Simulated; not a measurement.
All numbers below come from DFT PBE, scalar-relativistic, plane waves, PAW. All cells share a 420 eV cutoff and Γ-centred k meshes spaced about 0.3 Å⁻¹ or finer (0.25 for metals, 2π included). Collinear spin in cells that started with moments and kept them past the coarse steps, no spin elsewhere.

Temperature and zero-point effects are left out. All come from trial cells, and lower structures may exist.

Question: Order these relaxed structures of GeIrPd3 by energy, lowest first, with the energy over the lowest of them.
A.

```cif
data_structure
_symmetry_space_group_name_H-M 'Cm'
_symmetry_Int_Tables_number 8
_cell_length_a 8.4139
_cell_length_b 4.0251
_cell_length_c 5.6578
_cell_angle_alpha 90.000
_cell_angle_beta 127.889
_cell_angle_gamma 90.000
_cell_volume 151.22
loop_
_atom_site_label
_atom_site_type_symbol
_atom_site_symmetry_multiplicity
_atom_site_Wyckoff_symbol
_atom_site_fract_x
_atom_site_fract_y
_atom_site_fract_z
_atom_site_occupancy
Ge1 Ge 2 a 0.50499 0.50000 0.00635 1
Pd1 Pd 2 a 0.17632 0.00000 0.57098 1
Pd2 Pd 2 a 0.09906 0.50000 0.82150 1
Pd3 Pd 2 a 0.81513 0.00000 0.43224 1
Ir1 Ir 2 a 0.90450 0.50000 0.16893 1
```

B.

```cif
data_structure
_symmetry_space_group_name_H-M 'P3m1'
_symmetry_Int_Tables_number 156
_cell_length_a 2.8423
_cell_length_b 2.8423
_cell_length_c 10.8638
_cell_angle_alpha 90.000
_cell_angle_beta 90.000
_cell_angle_gamma 120.000
_cell_volume 76.01
loop_
_atom_site_label
_atom_site_type_symbol
_atom_site_symmetry_multiplicity
_atom_site_Wyckoff_symbol
_atom_site_fract_x
_atom_site_fract_y
_atom_site_fract_z
_atom_site_occupancy
Ge1 Ge 1 b 0.33333 0.66667 0.99905 1
Pd1 Pd 1 b 0.33333 0.66667 0.59952 1
Pd2 Pd 1 a 0.00000 0.00000 0.81527 1
Pd3 Pd 1 c 0.66667 0.33333 0.18779 1
Ir1 Ir 1 a 0.00000 0.00000 0.39838 1
```

Answer: A (0 meV/atom), B (74 meV/atom). Forms: A Cm, no spin; B P3m1, moments up to 0.4 μB. Counting Ir or Pd atoms around Ge (for each partner element, those within 1.25 times its shortest distance or 1.15 times the sum of covalent radii, where it is the nearest in units of that sum or under 1.3): A has Ge 12; B has Ge 6.

Spin–orbit coupling, which can matter for Ir, is left out. Another magnetic order may lie lower. Cells relaxed within their symmetry can be saddle points. Some types were kept out of the candidates beforehand, so the set may lack a known form.

Run times: 4 of the runs behind this (PBE cell relaxation; inputs of 5 atoms) needed 40 s to 8.3 min of wall time each, on one thread of Intel Xeon Platinum 8259CL (Skylake/Cascade Lake). Launch command: `dft run input.yaml --threads 1 --pin off --max-ram 2560MiB --backend cpu --events-out ev --progress --plain --runs-dir out`. The hosts were shared, and the program was a development build.
